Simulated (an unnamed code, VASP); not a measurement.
**RuS, level by level in two programs**

```
Ru S
1.0
     0.00000    2.54676    2.54676
     2.54676    0.00000    2.54676
     5.09351    5.09351    0.00000
Ru S
2 2
Direct
  0.50000 0.50000 0.25000
  0.50000 0.50000 0.75000
  0.00000 0.00000 0.00000
  0.00000 0.00000 0.50000
```

The cell comes from a database or a generator and needn't be the stable form of this composition.

Single points on this cell with VASP 6.6.1 and the unnamed code. Each row is one pair of runs. Alike in all rows: k mesh: 6 × 6 × 6; smearing: gaussian, width 0.05 eV; VASP's potentials, cutoff: VASP PAW LDA potentials, release 64 (Ru_pv, S), 520 eV; the unnamed code's potentials, cutoff: unnamed-code PAW, 420 eV.

```csv
level,spin,"gap on the k mesh at the Fermi level (eV), VASP","gap on the k mesh at the Fermi level (eV), the unnamed code","pressure (GPa), VASP","pressure (GPa), the unnamed code","largest component of the traceless stress (GPa), VASP","largest component of the traceless stress (GPa), the unnamed code"
LDA+U (Ru d U = 2 eV),"collinear, antiferromagnetic start",none,none,-22.0,-22.3,0.02,0.08
LDA+U (Ru d U = 2 eV),"collinear, ferrimagnetic start",none,none,-21.9,-22.3,0.04,0.08
LDA+U (Ru d U = 4 eV),"collinear, ferrimagnetic start",none,?,-17.4,?,0.16,?
```

Task: Fill in what the unnamed code gave in row 3.

Result: gap on the k mesh at the Fermi level (eV): none; pressure (GPa): -16.8; largest component of the traceless stress (GPa): 0.07.

A gap of «none» marks a metal or a gap that the smearing closes.

In some rows the two programs ended in different magnetic states.

Caveats: the magnetic or orbital state may not be the lowest (unnamed code); the PAW data sets come from PBE, with cores solved anew for the run's functional, which leaves a small shift of forces and pressure (unnamed code); the starting moments weren't kept (unnamed code).

Wall times: LDA+U single point in the unnamed code (3 runs), 9.3 s to 1.9 min each on 2 threads of Arm Neoverse V1. The times give a sense of scale, and aren't a controlled comparison. The hosts were shared, and the unnamed code was a development build.
